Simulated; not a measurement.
**Relaxation of RuN, rocksalt type**

The start is RuN, rocksalt type, a structure type of another compound, with these elements put in. Where does it settle when we relax cell and atoms, and what is it like there?

Method: DFT, PBE, with U_eff = 3.82 eV on Ru d, collinear spin, plane waves, PAW.

**1. The structure**

Symmetry: Fm-3m, No. 225, cubic system. The conventional cell has a = 4.248 Å, b = 4.248 Å, c = 4.248 Å, α = 90.00°, β = 90.00°, γ = 90.00°. Ru (site symmetry m-3m) has 6 N at 2.12 Å as nearest neighbours. Around N (site symmetry m-3m) lie 6 Ru at 2.12 Å.

Structure file:

```
Ru N
1.0
     4.24803    2.12401    2.12401
     2.12401    4.24803    2.12401
     2.12401    2.12401    4.24803
Ru N
2 2
Direct
  0.00000 0.00000 0.00000
  0.50000 0.50000 0.50000
  0.25000 0.25000 0.25000
  0.75000 0.75000 0.75000
```

It starts from an earlier solution of the starting cell (checkpoint.read).

**2. The relaxation**

The input, input.yaml:

```yaml
crystal:
  lattice:
    - [4.24802808, 2.12401404, 2.12401404]
    - [2.12401404, 4.24802808, 2.12401404]
    - [2.12401404, 2.12401404, 4.24802808]
  atoms:
    - { symbol: Ru, position: [0.0, 0.0, 0.0], spin: 5.0 }
    - { symbol: Ru, position: [0.5, 0.5, 0.5], spin: 5.0 }
    - { symbol: "N", position: [0.25, 0.25, 0.25] }
    - { symbol: "N", position: [0.75, 0.75, 0.75] }
  symmetry: { detect: false, time_reversal: true }
kpoints:
  mp_grid: { grid: [7, 7, 7], shift: [0, 0, 0] }
magnetization:
  spin_polarized: true
scf:
  occupations: { method: gaussian, width: 0.0261 }
  lower_state_search: "off"
hamiltonian:
  pseudopotentials: { kind: paw }
  xc: pbe
  hubbard:
    projectors: all-electron-ortho-atomic
    sites: [{ species: Ru, l: d, u_eff: 3.82 }]
basis:
  ecutwfc: 420
  fft_grid_basis: typed
relax:
  max_steps: 40
  cell: { p_target: 0.0 }
output:
  forces: true
  stress: true
  eigenvalues: true
  bader: true
  populations: true
  elf: true
  write_potential: true
  volumetric_format: npy
  dos:
    e_range: [-12, 8]
    de: 0.05
    projected: { site_lists: { "N": ["N"], Ru: [Ru] } }
  write_density: true
checkpoint:
  read: saved_state
```

Started as:

```
dft run input.yaml --threads 2 --pin off --max-ram 4096MiB --backend cpu --events-out ev --progress --plain --runs-dir out
```

Log (excerpt; [...] marks lines left out):

```text
Warning: checkpoint.read: basis.xc_grid differs: saved 1, current 2 (points along each axis for each point of the dense box; where the key is left out runs that use forces, runs that use the stress, dielectric runs by a finite field, finite-displacement phonons, runs of [...]
Warning: RAYON_NUM_THREADS=2 ignored (pool sized by the plan → 2); use --threads N
Ru: projections on atomic orbitals take those of the free atom [Ar 3d10] 4s2 4p6 4d7 5s1, of charge +0.00 (hamiltonian.pseudopotentials.projection_atoms); the dataset's partial waves leave at most 8.1e-6 of an orbital's norm unspanned inside its sphere
N: projections on atomic orbitals take those of the free atom [He] 2s2 2p3, of charge +0.00 (hamiltonian.pseudopotentials.projection_atoms); the dataset's partial waves leave at most 9.3e-9 of an orbital's norm unspanned inside its sphere
the start keeps a symmetry that the run doesn't impose, so 4 atoms are moved at random by 1.00e-2 Å, to let the relaxation leave a saddle point. relax.escape_saddle: false keeps them in place
[...]
Pseudopotentials: kind: paw
Pseudopotential: Ru, paw, valence charge 16, recommended cutoff 420 eV (normal), Ru.paw
Pseudopotential: N, paw, valence charge 5, recommended cutoff 420 eV (normal), N.paw
Functional definition: PBE
[...]
Crystal: 4 atoms, lattice volume = 38.329 Å³
Basis set: ecut = 420 eV, 707 PW (Γ), exchange–correlation on 72×72×72 points (8 copies of the dense FFT grid, shifted against one another)
Bands: 32, of which v1, the nominal top of the filled ones, is band 21 counted from 1 (20 counted from 0)
Symmetry: 1 space group operations
k-points: 172 of 343 (time reversal used)
[...]
Starting moments: Σ|m| = 10 μB on 2 of 4 sites; this step starts from the density that it was given
[...]
SCF iter   1: F=—  HF=-12514.886771 eV  |F-HF|=—  |Δ(HF+E_count)|=         —  Δρ=1.85e-2 (↑1.85e-2 ↓1.73e-2)  dr2=2.35e-2  dr2_m=3.15e-2  M=2.284 μB ∫|m|=2.286 μB  β_m=1.00  ethr=5.59e-5  ⟨swp⟩=1.9  Hψ=65342  notcnv=0
[...]
spin=Collinear: Kerker preconditioning applied to the charge; magnetization (m = ρ↑ − ρ↓) channel mixes plain (no charge-response kernel on spin).
[...]
spin-set hold released at iteration 5 (site moments contracting): the magnetisation degrees of freedom join the quasi-Newton model from the next iteration; the mixer history was flushed
[...]
spin=Collinear: Kerker preconditioning applied to the charge; magnetization (m = ρ↑ − ρ↓) channel mixes plain (no charge-response kernel on spin).
[...]
SCF iter   9: F=-12515.296152 eV  HF=-12515.296152 eV  |F-HF|=9.06e-9  |Δ(HF+E_count)|=   4.23e-7  Δρ=8.53e-6 (↑4.97e-6 ↓8.53e-6)  dr2=3.88e-8  dr2_m=6.01e-9  M=2.316 μB ∫|m|=2.321 μB  β_m=0.99  ethr=1.51e-10  ⟨swp⟩=5.5  Hψ=56650  notcnv=0
[...]
```

**3. The output, continued**

The log, continued (excerpt; [...] marks lines left out):

```text
SCF iter  10: F=-12515.296152 eV  HF=-12515.296152 eV  |F-HF|=4.50e-9  |Δ(HF+E_count)|=   6.08e-8  Δρ=7.89e-6 (↑2.70e-6 ↓7.89e-6)  dr2=2.57e-8  dr2_m=4.66e-9  M=2.316 μB ∫|m|=2.321 μB  β_m=1.00  ethr=9.25e-11  ⟨swp⟩=5.0  Hψ=58917  notcnv=0
[...]
relax step   1: F+E_penalty+E_count = -12515.29615168 eV  Δ(F+E_penalty+E_count) = +0.000e0 eV  max|allowed force component| = 2.399e-1 eV/Å  Δτ_max = 0.0000 Å  P = +24.149 GPa  Ω = 38.329 Å³  (11 SCF iters, dr2 threshold 1.00e-7 eV, accepted)
[...]
relax step   5: F+E_penalty+E_count = -12515.52835768 eV  Δ(F+E_penalty+E_count) = -3.592e-3 eV  max|allowed force component| = 2.241e-1 eV/Å  Δτ_max = 0.0185 Å  P = -0.531 GPa  Ω = 41.603 Å³  energy of the carried Pulay correction = -1.101e-2 eV  (11 SCF iters, dr2 threshold 4.00e-7 eV, accepted)
[...]
relax step   9: F+E_penalty+E_count = -12515.84833382 eV  Δ(F+E_penalty+E_count) = -1.159e-1 eV  max|allowed force component| = 4.897e-1 eV/Å  Δτ_max = 0.0680 Å  P = -1.941 GPa  Ω = 42.422 Å³  energy of the carried Pulay correction = -1.363e-2 eV  (22 SCF iters, accepted)
[...]
relax step  13: F+E_penalty+E_count = -12515.89745931 eV  Δ(F+E_penalty+E_count) = -2.586e-3 eV  max|allowed force component| = 1.339e-1 eV/Å  Δτ_max = 0.0501 Å  P = +0.149 GPa  Ω = 42.124 Å³  energy of the carried Pulay correction = -1.268e-2 eV  (11 SCF iters, dr2 threshold 4.00e-7 eV, accepted)
[...]
relax step  16: F+E_penalty+E_count = -12515.90076708 eV  Δ(F+E_penalty+E_count) = -1.643e-4 eV  max|allowed force component| = 1.694e-2 eV/Å  Δτ_max = 0.0059 Å  P = +0.266 GPa  Ω = 42.161 Å³  energy of the carried Pulay correction = -1.280e-2 eV  (9 SCF iters, dr2 threshold 4.00e-7 eV, accepted)
relax step  17: F+E_penalty+E_count = -12515.90074203 eV  Δ(F+E_penalty+E_count) = +2.505e-5 eV  max|allowed force component| = 6.483e-3 eV/Å  Δτ_max = 0.0054 Å  P = +0.047 GPa  Ω = 42.200 Å³  energy of the carried Pulay correction = -1.292e-2 eV  (8 SCF iters, dr2 threshold 4.00e-7 eV, accepted)
```

**4. More of the same log**

The log, continued:

```text
relax step  18: F+E_penalty+E_count = -12515.90080496 eV  Δ(F+E_penalty+E_count) = -6.293e-5 eV  max|allowed force component| = 4.305e-3 eV/Å  Δτ_max = 0.0012 Å  P = +0.027 GPa  Ω = 42.199 Å³  energy of the carried Pulay correction = -1.292e-2 eV  (8 SCF iters, dr2 threshold 1.97e-7 eV, accepted)
relax step  19: F+E_penalty+E_count = -12515.90080222 eV  Δ(F+E_penalty+E_count) = +2.740e-6 eV  max|allowed force component| = 2.503e-3 eV/Å  Δτ_max = 0.0008 Å  P = +0.005 GPa  Ω = 42.201 Å³  energy of the carried Pulay correction = -1.292e-2 eV  (7 SCF iters, dr2 threshold 8.97e-9 eV, accepted)
relax step  20: F+E_penalty+E_count = -12515.95955009 eV  Δ(F+E_penalty+E_count) = -5.875e-2 eV  max|allowed force component| = 7.941e-3 eV/Å  Δτ_max = 0.0000 Å  P = +1.790 GPa  Ω = 42.201 Å³  stress off target by 4.29e0 GPa  SCF on the basis re-selected at this cell (its energy is not comparable with the rows above)  (11 SCF iters)
relax step  21: F+E_penalty+E_count = -12515.96543398 eV  Δ(F+E_penalty+E_count) = -5.884e-3 eV  max|allowed force component| = 8.486e-2 eV/Å  Δτ_max = 0.0208 Å  P = +0.512 GPa  Ω = 42.642 Å³  energy of the carried Pulay correction = -1.419e-3 eV  (10 SCF iters, dr2 threshold 4.00e-7 eV, accepted)
relax step  22: F+E_penalty+E_count = -12515.96565818 eV  Δ(F+E_penalty+E_count) = -2.242e-4 eV  max|allowed force component| = 6.086e-2 eV/Å  Δτ_max = 0.0201 Å  P = +0.118 GPa  Ω = 42.623 Å³  energy of the carried Pulay correction = -1.365e-3 eV  (10 SCF iters, dr2 threshold 4.00e-7 eV, accepted)
relax step  23: F+E_penalty+E_count = -12515.96631991 eV  Δ(F+E_penalty+E_count) = -6.617e-4 eV  max|allowed force component| = 1.092e-2 eV/Å  Δτ_max = 0.0089 Å  P = +0.081 GPa  Ω = 42.669 Å³  energy of the carried Pulay correction = -1.514e-3 eV  (9 SCF iters, dr2 threshold 4.00e-7 eV, accepted)
relax step  24: F+E_penalty+E_count = -12515.96627000 eV  Δ(F+E_penalty+E_count) = +4.991e-5 eV  max|allowed force component| = 8.770e-3 eV/Å  Δτ_max = 0.0016 Å  P = -0.073 GPa  Ω = 42.695 Å³  energy of the carried Pulay correction = -1.605e-3 eV  (8 SCF iters, dr2 threshold 1.38e-7 eV, accepted)
relax step  25: F+E_penalty+E_count = -12515.96633919 eV  Δ(F+E_penalty+E_count) = -6.920e-5 eV  max|allowed force component| = 2.568e-3 eV/Å  Δτ_max = 0.0026 Å  P = -0.013 GPa  Ω = 42.681 Å³  energy of the carried Pulay correction = -1.557e-3 eV  (8 SCF iters, dr2 threshold 2.21e-8 eV, accepted)
relax step  26: F+E_penalty+E_count = -12515.96634742 eV  Δ(F+E_penalty+E_count) = -8.227e-6 eV  max|allowed force component| = 1.092e-3 eV/Å  Δτ_max = 0.0005 Å  P = -0.008 GPa  Ω = 42.680 Å³  energy of the carried Pulay correction = -1.555e-3 eV  (6 SCF iters, dr2 threshold 1.22e-8 eV, accepted)
relax step  27: F+E_penalty+E_count = -12515.96824343 eV  Δ(F+E_penalty+E_count) = -1.896e-3 eV  max|allowed force component| = 1.282e-3 eV/Å  Δτ_max = 0.0000 Å  P = -0.002 GPa  Ω = 42.680 Å³  stress off target by 1.02e-1 GPa  SCF on the basis re-selected at this cell (its energy is not comparable with the rows above)  (8 SCF iters)
relax step  28: F+E_penalty+E_count = -12515.96820758 eV  Δ(F+E_penalty+E_count) = +3.585e-5 eV  max|allowed force component| = 9.207e-3 eV/Å  Δτ_max = 0.0057 Å  P = +0.076 GPa  Ω = 42.685 Å³  energy of the carried Pulay correction = -1.435e-6 eV  (9 SCF iters, dr2 threshold 2.60e-8 eV, rejected (line search))
relax step  29: F+E_penalty+E_count = -12515.96822832 eV  Δ(F+E_penalty+E_count) = +1.511e-5 eV  max|allowed force component| = 1.474e-3 eV/Å  Δτ_max = 0.0014 Å  P = -0.055 GPa  Ω = 42.697 Å³  energy of the carried Pulay correction = -4.676e-5 eV  (11 SCF iters, accepted)
relax step  30: F+E_penalty+E_count = -12515.96830115 eV  Δ(F+E_penalty+E_count) = -7.283e-5 eV  max|allowed force component| = 3.582e-3 eV/Å  Δτ_max = 0.0014 Å  P = +0.082 GPa  Ω = 42.675 Å³  energy of the carried Pulay correction = +2.523e-5 eV  (7 SCF iters, dr2 threshold 2.22e-8 eV, accepted)
relax step  31: F+E_penalty+E_count = -12515.96827156 eV  Δ(F+E_penalty+E_count) = +2.958e-5 eV  max|allowed force component| = 1.053e-3 eV/Å  Δτ_max = 0.0003 Å  P = -0.001 GPa  Ω = 42.686 Å³  energy of the carried Pulay correction = -1.191e-5 eV  (6 SCF iters, dr2 threshold 5.96e-8 eV, accepted)
iter 1 solved again at ethr=1.14e-8 eV; its pass at ethr=3.10e-3 eV (dr2=4.78e-6 eV) is discarded
SCF iter   1: F=—  HF=-12515.968303 eV  |F-HF|=—  |Δ(HF+E_count)|=         —  Δρ=1.08e-5 (↑1.03e-5 ↓1.08e-5)  dr2=1.95e-8  dr2_m=3.57e-9  M=1.552 μB ∫|m|=1.571 μB  β_m=0.30  ethr=1.14e-8  ⟨swp⟩=3.7  Hψ=80292  notcnv=0
preconditioner: auto → Kerker (q_TF=auto, 2.721 Å⁻¹)  [metal: Δε(μ)=0.021 eV  Ē_g=13.024 eV  σ=0.026 eV  W_gap=0.40  n_scr=18 (ndim 8)  ℏωp=29.0 eV  f_vac=0.000  D(μ)=0.72/eV (n_scr^D=2)]
spin=Collinear: Kerker preconditioning applied to the charge; magnetization (m = ρ↑ − ρ↓) channel mixes plain (no charge-response kernel on spin).
SCF iter   2: F=—  HF=-12515.968302 eV  |F-HF|=—  |Δ(HF+E_count)|=   7.53e-7  Δρ=7.78e-6 (↑7.31e-6 ↓7.78e-6)  dr2=8.76e-9  dr2_m=1.97e-9  M=1.552 μB ∫|m|=1.571 μB  β_m=0.64  ethr=4.65e-11  ⟨swp⟩=2.0  Hψ=14814  notcnv=0
SCF iter   3: F=—  HF=-12515.968302 eV  |F-HF|=—  |Δ(HF+E_count)|=   1.63e-7  Δρ=2.53e-6 (↑1.81e-6 ↓2.53e-6)  dr2=4.88e-9  dr2_m=3.43e-10  M=1.552 μB ∫|m|=1.571 μB  β_m=0.60  ethr=2.09e-11  ⟨swp⟩=2.0  Hψ=15376  notcnv=0
SCF iter   4: F=—  HF=-12515.968302 eV  |F-HF|=—  |Δ(HF+E_count)|=   2.61e-9  Δρ=1.53e-6 (↑5.60e-7 ↓1.53e-6)  dr2=5.87e-10  dr2_m=2.29e-10  M=1.552 μB ∫|m|=1.571 μB  β_m=0.80  ethr=1.16e-11  ⟨swp⟩=1.0  Hψ=11008  notcnv=0
SCF iter   5: F=—  HF=-12515.968302 eV  |F-HF|=—  |Δ(HF+E_count)|=   1.89e-9  Δρ=9.48e-7 (↑5.32e-7 ↓9.48e-7)  dr2=4.86e-10  dr2_m=7.21e-11  M=1.552 μB ∫|m|=1.571 μB  β_m=0.90  ethr=1.40e-12  ⟨swp⟩=2.0  Hψ=17821  notcnv=0
SCF iter   6: F=—  HF=-12515.968302 eV  |F-HF|=—  |Δ(HF+E_count)|=  9.20e-10  Δρ=5.22e-7 (↑4.34e-7 ↓5.22e-7)  dr2=3.48e-10  dr2_m=8.93e-12  M=1.552 μB ∫|m|=1.571 μB  β_m=0.95  ethr=1.16e-12  ⟨swp⟩=2.0  Hψ=17557  notcnv=0
SCF iter   7: F=—  HF=-12515.968302 eV  |F-HF|=—  |Δ(HF+E_count)|=  2.55e-11  Δρ=1.97e-7 (↑1.50e-7 ↓1.97e-7)  dr2=4.62e-11  dr2_m=8.38e-13  M=1.552 μB ∫|m|=1.571 μB  β_m=0.97  ethr=1.00e-12  ⟨swp⟩=2.8  Hψ=17405  notcnv=0
SCF iter   8: F=-12515.968302 eV  HF=-12515.968302 eV  |F-HF|=3.64e-12  |Δ(HF+E_count)|=    0.00e0  Δρ=7.08e-8 (↑4.38e-8 ↓7.08e-8)  dr2=4.12e-12  dr2_m=3.14e-13  M=1.552 μB ∫|m|=1.571 μB  ethr=1.00e-12  ⟨swp⟩=4.3  Hψ=34325  notcnv=0
SCF 33 converged in 8 iterations: F = -12515.968302 eV  dr2 = 4.12e-12
relax step  32: F+E_penalty+E_count = -12515.96830216 eV  Δ(F+E_penalty+E_count) = -3.060e-5 eV  max|allowed force component| = 1.087e-3 eV/Å  Δτ_max = 0.0000 Å  P = -0.002 GPa  Ω = 42.686 Å³  stress off target by 1.67e-2 GPa  SCF on the basis re-selected at this cell (its energy is not comparable with the rows above)  (8 SCF iters)
basis re-selected at this cell: Δ(F+E_penalty+E_count) = -3.060e-5 eV, ΔP = -0.000 GPa vs the last step (what re-selecting the basis moved, of the pressure what is left beyond the Pulay correction that the steps carried, after the strain that the cell walked since its last selection, with what the two solves' SCF thresholds leave and, on support functions, any second-order correction that the steps lacked; it is no measure of the basis error at this ecutwfc). This SCF's stress stands 1.67e-2 GPa from its target on what of the cell is left free (relax.cell.stress_tol is 5.00e-2 GPa) and its largest allowed force component is 1.09e-3 eV/Å (relax.f_tol is 1.00e-2 eV/Å): within both
SCF converged after 8 iterations
Magnetization: 1.5515 μB (21.7758 up, 20.2242 down)
Absolute magnetization: 1.5688 μB (∫|ρ↑−ρ↓|, with the PAW one-centre terms)
Spin contamination: 0.0324 ħ² per cell (⟨S²⟩ above its minimum at these occupations)
Per-site moments (μB) at R_I (Å): [(0.50458044346106, 0.8382048401588449), (0.5045654957557941, 0.838197206326433), (0.09745908228516162, 0.8382048401588449), (0.09745855215391895, 0.838197206326433)]
Free energy (F): -12515.968302 eV
Harris-Foulkes:  -12515.968302 eV  (|F-HF|=3.64e-12)
Internal energy: -12515.968056 eV  (E = F + TS)
E sigma→0 (E₀):  -12515.968179 eV
Entropy (-TS):   -0.000247 eV (-0.062 meV/atom)
Fermi energy:    17.862603 eV
--- Per-component energies (eV) ---
  E_band       = -192.282871
  E_kinetic    = 1286.902864
  E_local      = -3208.245717  (includes V_loc(G=0)·N_el)
  E_nonlocal   = 785.077037
  E_hartree    = 1034.554413
  E_xc         = -497.741623
  E_vxc        = -626.533172  (∫ρ·V_xc dr)
  E_hubbard    = 5.832989  (on-site DFT+U / exact-exchange correction)
  E_vhub       = -14.625261  (the Hubbard potential's part of the band-sum identity)
  E_paw        = -7177.923819  (= ΣΔE_a)
  E_vpaw       = -483.967226  (= ΣTr[D̂ρ^β])
  E_aug_tail   = -0.000157  (compensation charges beyond the density's cutoff)
  E_ewald      = -4744.424042
  E_smearing   = -0.000247  (= −TS)
  E_closure    = 0.000000  (closes the sum)
  Σ components = -12515.968302   (vs F -12515.968302, Δ=0.00e0)
--- Forces (eV/Å), atoms counted from 1 ---
  atom   1  Ru    -0.00062598    -0.00108657    -0.00023832
  atom   2  Ru    -0.00060602    -0.00072001    -0.00027226
  atom   3  N      0.00069352     0.00099083     0.00011576
  atom   4  N      0.00053864     0.00081597     0.00039474
  max |Σ_I F_I| component: 2.15e-7 eV/Å
--- Stress (GPa, compression-positive) ---
        0.004002      -0.011915       0.000169
       -0.011915      -0.002306      -0.008664
        0.000169      -0.008665      -0.006959
  P = ⅓ Tr σ = -0.0018 GPa (-0.018 kbar)
--- Band table (eV; the first three rows and the last of 344) ---
  k-point 0 ↑: bands = ["-54.7706", "-54.7475", "-25.1332", "-24.8617", "-24.8615", "-24.8426", "-24.4668", "-24.3788", "1.4368", "3.3556", "9.4699", "12.0434", "12.1042", "12.3140", "12.9429", "13.3290", "13.4975", "15.9855", "16.2610", "16.8673", "17.5932", "17.9329", "18.2389", "19.8386", "20.1436", "22.1383", "22.6034", "25.7154", "29.7910", "30.7439", "31.7136", "34.2262"]
  k-point 1 ↑: bands = ["-54.7643", "-54.7412", "-25.1133", "-24.9120", "-24.9094", "-24.8543", "-24.4723", "-24.3910", "1.7616", "3.2306", "9.9469", "11.6540", "11.8836", "12.7794", "12.7872", "13.2091", "13.9192", "15.5384", "15.5550", "16.2350", "17.4989", "17.5080", "19.6217", "20.2610", "20.4271", "21.9764", "23.3037", "26.7359", "29.4921", "30.8246", "31.2402", "34.4632"]
  k-point 2 ↑: bands = ["-54.7503", "-54.7304", "-25.0642", "-25.0221", "-25.0146", "-24.8874", "-24.4799", "-24.4202", "2.4824", "3.0533", "10.7378", "11.0060", "11.7425", "12.2615", "13.0929", "13.1660", "13.9958", "15.3077", "15.6002", "15.9052", "17.4340", "17.8281", "20.1432", "20.5598", "20.9920", "21.3967", "25.1238", "27.7417", "29.0127", "30.0724", "31.5547", "34.0723"]
  k-point 171 ↓: bands = ["-54.2457", "-54.2413", "-24.4493", "-24.4385", "-24.3378", "-24.3042", "-24.2010", "-24.1914", "3.0109", "3.2762", "10.7818", "11.3364", "12.0024", "12.1010", "13.3442", "13.8788", "15.9014", "16.1764", "16.4921", "16.5493", "19.5893", "19.8166", "20.0772", "20.9056", "21.6712", "22.2144", "27.1974", "27.5471", "28.8753", "30.0390", "30.6566", "31.4224"]
Occupation matrices written to <dir>
--- Relaxed structure (29 steps of the walk, 26 accepted, 3 SCFs on fresh bases) ---
  F+E_penalty+E_count = -12515.96830216 eV   max|allowed force component| = 1.087e-3 eV/Å   (the final SCF, on the basis selected at the relaxed cell)
  cell:  # Å, volume = 42.6862 Å³
    - [4.139791664990283, 2.3523441205247932, 2.0903523667382142]
    - [1.9849894252880182, 4.855271919504016, 2.109581502698031]
    - [2.0381586904728035, 2.4247425216693954, 4.171780616376501]
  atoms:
    - { symbol: Ru, position: [0.03275163831871823, -0.0651562194305351, 0.014737535797732891] }
    - { symbol: Ru, position: [0.5327530719727811, 0.43483652995322475, 0.5147416363437549] }
    - { symbol: N, position: [0.21558580856802068, 0.3168617344081819, 0.23680189573585575] }
    - { symbol: N, position: [0.7155951043845838, 0.8168611353892317, 0.7367925927885013] }
--- Löwdin populations: 4 sites ---
  site symbol       q [e]    m [muB]
     0     Ru     15.3179     0.6532
     1     Ru     15.3179     0.6532
     2      N      5.6204     0.1219
     3      N      5.6204     0.1219
  spilling = 0.002939 (of n_electrons = 42.000000)
--- Bader charges: 4 sites ---
  site symbol  charge [e]  shift [e]    m [muB]
     0     Ru      1.0584     0.0013     0.6596
     1     Ru      1.0584     0.0013     0.6596
     2      N     -1.0584     0.0013     0.1162
     3      N     -1.0584     0.0013     0.1162
  estimated error of the sums over rays = 5.1e-4 e
```

Wall time 24 min (2 threads of Arm Neoverse V1, shared host); peak memory 0.81 GiB.

Step by step, one in 2:

```csv
step,energy from step 1 (eV/cell),largest force component (eV/Å),pressure (GPa),volume (Å³)
1,0.0000,0.2399,24.15,38.33
3,-0.2266,0.1455,0.03,41.47
5,-0.2322,0.2241,-0.53,41.60
7,-0.4363,0.8611,-0.91,42.20
9,-0.5522,0.4896,-1.94,42.42
11x,-0.4203,1.4962,3.30,41.80
13,-0.6013,0.1339,0.15,42.12
15,-0.6045,0.0095,-0.24,42.21
17,-0.6046,0.0065,0.05,42.20
19,-0.6046,0.0025,0.00,42.20
21,-0.6693,0.0849,0.51,42.64
23,-0.6702,0.0109,0.08,42.67
25,-0.6702,0.0026,-0.01,42.68
27,-0.6721,0.0013,0.00,42.68
29,-0.6721,0.0015,-0.05,42.70
31,-0.6721,0.0011,0.00,42.69
32,-0.6721,0.0011,0.00,42.69
```

Step 1 is the start, which the program shook by about 0.01 Å to leave a possible saddle point. Steps 20, 27, 32 repeat the geometry before on a plane-wave basis chosen anew for that cell, so the energy can jump there without any move; the table keeps such jumps. 3 steps were tried and not accepted (marked x).

| input's cell | before | after | change |
| --- | --- | --- | --- |
| a (Å) | 5.203 | 5.200 | -0.1 % |
| b (Å) | 5.203 | 5.654 | +8.7 % |
| c (Å) | 5.203 | 5.238 | +0.7 % |
| α (°) | 33.56 | 33.76 | +0.21° |
| β (°) | 33.56 | 32.93 | -0.63° |
| γ (°) | 33.56 | 35.12 | +1.56° |
| volume (Å³/atom) | 9.58 | 10.67 | +11.4 % |

The largest move, 0.21 Å, apart from the change of the cell, is shared by several atoms, Ru2 among them.

**5. Density of states**

States per cell by energy window, from dos.tsv and pdos.tsv (tetrahedra; eV from the Fermi level):

```csv
from,to,total,up,down,N p,Ru d
-4.5,-4.0,1.42,0.46,0.96,0.78,0.61
-4.0,-3.5,0.73,0.36,0.37,0.35,0.36
-3.5,-3.0,0.40,0.37,0.04,0.11,0.29
-3.0,-2.5,0.66,0.59,0.07,0.16,0.49
-2.5,-2.0,1.54,0.97,0.57,0.26,1.25
-2.0,-1.5,2.39,1.26,1.13,0.31,2.02
-1.5,-1.0,2.19,0.60,1.59,0.32,1.81
-1.0,-0.5,1.52,0.86,0.66,0.38,1.08
-0.5,0.0,1.01,0.89,0.13,0.39,0.57
0.0,0.5,0.52,0.19,0.33,0.22,0.28
0.5,1.0,0.40,0.04,0.35,0.11,0.27
1.0,1.5,0.89,0.35,0.53,0.17,0.63
1.5,2.0,1.51,0.55,0.96,0.29,1.07
2.0,2.5,1.41,0.67,0.73,0.33,0.89
2.5,3.0,1.43,0.66,0.77,0.44,0.79
3.0,3.5,1.47,0.76,0.71,0.53,0.77
```

**6. Charges and moments**

By element, from the tables in the log (a charge is positive for electrons lost): Löwdin charges also hold the electrons that the projection spills.

```csv
element,atoms,Bader charge (e),Bader volume (Å³),Löwdin charge (e),"Bader moment, size (μB)"
Ru,2,+1.06,12.4,+0.68,0.66
N,2,-1.06,9.0,-0.62,0.12
```

Löwdin charges rest on a small set of atomic orbitals that misses 0.3 % of the electrons, so they need not add up to the cell's charge and can differ from Bader's even in sign.

Occupation eigenvalues of the Hubbard shells:

```csv
atom,shell,spin,eigenvalues
Ru1,d,up,0.45 0.46 0.94 0.94 0.97
Ru1,d,down,0.41 0.43 0.45 0.91 0.92
Ru2,d,up,0.45 0.46 0.94 0.94 0.97
Ru2,d,down,0.41 0.43 0.45 0.91 0.92
```

The main site moments: Ru1 up, Ru2 up.

(Part 1 of 2 ends here.)
